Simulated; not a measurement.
Bands of SnS

```xyz
2
Lattice="0.0000 3.2613 3.2613 3.2613 0.0000 3.2613 3.2613 3.2613 0.0000" Properties=species:S:1:pos:R:3 pbc="T T T"
Sn    0.0000    0.0000    0.0000
S     1.6307    1.6307    1.6307
```

Atoms are numbered in the order listed.

The cell was built from the zincblende type and relaxed in the same program, and has space group F-43m; it needn't be a known or the stable phase.

Spin–orbit coupling is left out, though it moves levels of the heavy atoms by tenths of an eV or more.

Theory: DFT, PBE, all-electron LAPW, scalar-relativistic.

Sampling and basis: a Γ-centred 10×10×10 k mesh, Fermi–Dirac smearing of 0.08 eV, basis error target 0.5 meV/atom, no spin polarisation.

Points in fractions of the reciprocal vectors of this cell: Γ (0, 0, 0), X (-0.5, -0.5, 0), U (-0.375, -0.375, 0.25), K (-0.375, 0, 0.375), L (0, 0, 0.5), W (-0.5, -0.25, 0.25). The path joins them by straight lines in the order Γ–X–U–K–Γ–L–W–X; legs that retrace an earlier one aren't tabulated. Energies are in eV from the top of the valence band.

**Question.** List the levels at Γ between -5 and 1.5 eV.

**Answer.** -4.99, -2.40 (×3).

**Question.** List the levels at W between -5 and 1.5 eV.

**Answer.** -3.84, -3.76, 0.00.

**Question.** List the levels at L between -5 and 1.5 eV.

**Answer.** -2.88 (×2), -2.05.

**Question.** What is the band gap?

**Answer.** 0.17 eV, indirect from W (-0.5, -0.25, 0.25) to X (-0.5, -0.5, 0) (so small a gap may close at points that the mesh and path miss).

Run time: the run behind this (2 atoms in its input) needed 26 s of wall time on one thread (processor not recorded). The program was a development build.
